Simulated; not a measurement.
Migration: Zn started in the widest void in zincblende BP, 65 atoms, charge +2

Computed with DFT, PBEsol, PAW, plane waves.

Command:

```sh
dft run in.yaml --threads 8 --pin off --max-ram 118750MiB --runs-dir r --events-out ev --progress --plain --backend cuda --devices 0, --max-vram 170GiB
```

The input less its lattice and atoms:

```yaml
crystal:
  symmetry: { detect: false }
kpoints:
  mp_grid: { grid: [1, 1, 1], shift: [0.25, 0.25, 0.25] }
hamiltonian:
  xc: pbesol
total_charge: 2
scf:
  occupations: { method: fermi_dirac, width: 0.01 }
neb:
  images: 5
  f_tol: 0.06
  max_iterations: 90
  relax_end_points: true
```

First end, relaxed:

```xyz
65
Lattice="9.0404 0.0000 0.0000 0.0000 9.0404 0.0000 0.0000 0.0000 9.0404" Properties=species:S:1:pos:R:3 pbc="T T T"
B     9.0308    9.0311    9.0303
B     9.0316    9.0318    4.5147
B     9.0315    4.5155    9.0310
B     9.0163    4.5370    4.5362
B     4.5152    9.0318    9.0311
B     4.5367    9.0166    4.5362
B     4.5367    4.5370    9.0158
B     4.5890    4.5888    4.5884
B     2.2302    2.2304    9.0071
B     2.1996    2.1995    4.5626
B     2.2563    6.7835    9.0299
B     2.2387    6.8047    4.5394
B     6.7831    2.2566    9.0300
B     6.8044    2.2389    4.5394
B     6.7796    6.7799    9.0360
B     6.7902    6.7905    4.5184
B     2.2303    9.0080    2.2298
B     2.2563    9.0307    6.7826
B     2.1991    4.5635    2.1985
B     2.2388    4.5401    6.8038
B     6.7831    9.0308    2.2558
B     6.7797    9.0367    6.7791
B     6.8043    4.5401    2.2383
B     6.7902    4.5192    6.7897
B     9.0076    2.2304    2.2297
B     9.0304    2.2566    6.7827
B     9.0303    6.7835    2.2558
B     9.0365    6.7799    6.7791
B     4.5630    2.1997    2.1992
B     4.5400    2.2389    6.8039
B     4.5400    6.8047    2.2382
B     4.5189    6.7905    6.7897
P     1.1187    1.1190    1.1182
P     1.0997    1.1000    5.6794
P     1.0995    5.6804    1.0991
P     1.1273    5.6555    5.6547
P     5.6798    1.1001    1.0992
P     5.6553    1.1274    5.6548
P     5.6553    5.6555    1.1267
P     5.6941    5.6945    5.6937
P     3.3813    3.3816    1.0106
P     3.3993    3.3993    5.7679
P     3.3903    7.9078    1.1139
P     3.3932    7.9132    5.6654
P     7.9075    3.3906    1.1139
P     7.9129    3.3935    5.6654
P     7.9092    7.9097    1.1277
P     7.9139    7.9141    5.6547
P     3.3815    1.0117    3.3809
P     3.3904    1.1147    7.9070
P     3.3992    5.7689    3.3987
P     3.3932    5.6661    7.9124
P     7.9075    1.1147    3.3899
P     7.9093    1.1285    7.9089
P     7.9128    5.6661    3.3927
P     7.9139    5.6555    7.9134
P     1.0110    3.3816    3.3808
P     1.1145    3.3906    7.9070
P     1.1145    7.9078    3.3898
P     1.1282    7.9097    7.9088
P     5.7683    3.3993    3.3987
P     5.6659    3.3935    7.9124
P     5.6659    7.9132    3.3927
P     5.6552    7.9142    7.9134
Zn    3.3988    3.4008    3.3988
```

The last end differs by the jump below and was relaxed too.

Atom 65 (Zn) jumps. The converged band:

| image | path length (Å) | energy (eV) | x of the mover (Å) | y (Å) | z (Å) |
| --- | --- | --- | --- | --- | --- |
| 0 | 0.00 | 0.000 | 3.399 | 3.401 | 3.399 |
| 1 | 0.35 | 0.229 | 3.246 | 3.247 | 3.246 |
| 2 | 0.70 | 0.799 | 3.061 | 3.061 | 3.061 |
| 3 | 1.05 | 1.351 | 2.866 | 2.866 | 2.865 |
| 4 | 1.40 | 1.569 | 2.669 | 2.669 | 2.668 |
| 5 | 1.86 | 1.300 | 2.421 | 2.421 | 2.420 |
| 6 | 2.33 | 1.061 | 2.221 | 2.221 | 2.221 |

Highest image (4):

```xyz
65
Lattice="9.0404 0.0000 0.0000 0.0000 9.0404 0.0000 0.0000 0.0000 9.0404" Properties=species:S:1:pos:R:3 pbc="T T T"
B     0.0001    0.0005    9.0400
B     9.0241    9.0244    4.5101
B     9.0241    4.5109    9.0236
B     8.9632    4.6114    4.6106
B     4.5106    9.0244    9.0236
B     4.6111    8.9635    4.6106
B     4.6111    4.6114    8.9627
B     4.5049    4.5052    4.5044
B     2.2574    2.2577    8.9837
B     2.2224    2.2226    4.6318
B     2.2544    6.7780    9.0254
B     2.2570    6.7829    4.5214
B     6.7777    2.2547    9.0254
B     6.7826    2.2573    4.5214
B     6.7922    6.7925    9.0340
B     6.7731    6.7734    4.5244
B     2.2574    8.9845    2.2569
B     2.2544    9.0262    6.7772
B     2.2224    4.6326    2.2218
B     2.2570    4.5222    6.7821
B     6.7777    9.0262    2.2539
B     6.7922    9.0348    6.7917
B     6.7826    4.5222    2.2565
B     6.7731    4.5252    6.7726
B     8.9842    2.2577    2.2569
B     9.0259    2.2547    6.7772
B     9.0259    6.7780    2.2539
B     9.0345    6.7925    6.7917
B     4.6323    2.2226    2.2219
B     4.5219    2.2573    6.7821
B     4.5219    6.7829    2.2565
B     4.5249    6.7734    6.7726
P     1.1379    1.1382    1.1374
P     1.0915    1.0918    5.6754
P     1.0915    5.6762    1.0910
P     1.1394    5.6814    5.6806
P     5.6758    1.0918    1.0910
P     5.6811    1.1397    5.6806
P     5.6811    5.6814    1.1389
P     5.6426    5.6429    5.6421
P     3.4707    3.4710    0.8922
P     3.3926    3.3929    5.6689
P     3.3941    7.8905    1.1131
P     3.3933    7.8891    5.6732
P     7.8902    3.3944    1.1131
P     7.8888    3.3937    5.6732
P     7.9168    7.9171    1.1324
P     7.9055    7.9058    5.6543
P     3.4707    0.8930    3.4702
P     3.3941    1.1139    7.8897
P     3.3926    5.6697    3.3921
P     3.3933    5.6740    7.8883
P     7.8902    1.1139    3.3936
P     7.9168    1.1332    7.9163
P     7.8888    5.6740    3.3928
P     7.9055    5.6551    7.9050
P     0.8927    3.4710    3.4702
P     1.1136    3.3944    7.8897
P     1.1136    7.8905    3.3936
P     1.1329    7.9171    7.9163
P     5.6694    3.3929    3.3921
P     5.6737    3.3937    7.8883
P     5.6737    7.8891    3.3928
P     5.6548    7.9058    7.9050
Zn    2.6689    2.6693    2.6685
```

(1) What are the barriers forward and back?

Time: 16 s of wall time on one NVIDIA GB200 with 8 processor threads, on a host shared with other runs; peak host memory 2.2 GiB.

Answers

(1) 1.569 eV forward and 0.508 eV back, at the single k point (¼, ¼, ¼) without its symmetry partners and without charge corrections. The two differ because the ends are different sites or relaxed into different distortions; from the lower end the barrier is the larger one. The one k point singles out an axis, so the ends can be distorted along it and jumps that symmetry makes equal can differ. The highest image climbed; that it is a first-order saddle isn't proved.
